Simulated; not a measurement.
Method: DFT PBE, scalar-relativistic, plane waves, PAW. Settings: cutoff 420 eV, Γ-centred meshes spaced at most about 0.3 Å⁻¹, and about 0.25 Å⁻¹ or finer for metals (2π included), Gaussian smearing. No spin polarisation.

All energies are static (0 K, no zero-point motion).

Question: Order these relaxed structures of Ti2NbB3 by energy, lowest first, with the energy over the lowest of them.
1.

```
Ti Nb B
1.0
     3.22593    0.00000    0.00000
    -1.61297    2.79374    0.00000
     0.00000    0.00000    7.88080
Ti Nb B
2 1 3
Direct
  0.66667 0.33333 0.66387
  0.33333 0.66667 0.33613
  0.00000 0.00000 0.00000
  0.66667 0.33333 0.17001
  0.33333 0.66667 0.82999
  0.00000 0.00000 0.50000
```

2.

```
Ti Nb B
1.0
     3.00048    0.00000    0.00000
     0.00000    3.00048    0.00000
     0.00000    0.00000    7.37525
Ti Nb B
2 1 3
Cartesian
  1.5002 1.5002 2.4841
  1.5002 1.5002 4.8911
  1.5002 1.5002 0.0000
  0.0000 0.0000 5.9439
  0.0000 0.0000 1.4313
  0.0000 0.0000 3.6876
```

3.

```
Ti Nb B
1.0
     2.67309    0.00000    0.00000
     0.00000    2.67309    0.00000
     0.00000    0.00000    9.74547
Ti Nb B
2 1 3
Cartesian
  1.3365 1.3365 7.1925
  1.3365 1.3365 2.5530
  0.0000 0.0000 0.0000
  0.0000 0.0000 5.7108
  0.0000 0.0000 4.0347
  1.3365 1.3365 4.8727
```

Answer: 1 (0 meV/atom), 2 (389 meV/atom), 3 (631 meV/atom). Forms: cell 1 P-3m1; cell 2 P4/mmm; cell 3 P4/mmm. Counting B atoms around Nb and Ti (those within 1.25 times the shortest such distance or 1.15 times the sum of covalent radii; a plus sign parts nearer from farther groups; the shortest distance is added where it exceeds 1.18 times the sum of covalent radii): cell 1 has Ti 6, Nb 6; cell 2 has Ti 8, Nb 8; cell 3 has Ti 5, Nb 2+8 from 4.0 Å. Cell 3 holds B–B pairs (shortest 1.68 Å) (bonds between like non-metal atoms; other contacts aren't counted). All come from invented guesses.

Cells relaxed within their symmetry can be saddle points. Some types were kept out of the candidates beforehand, so the set may lack a known form.
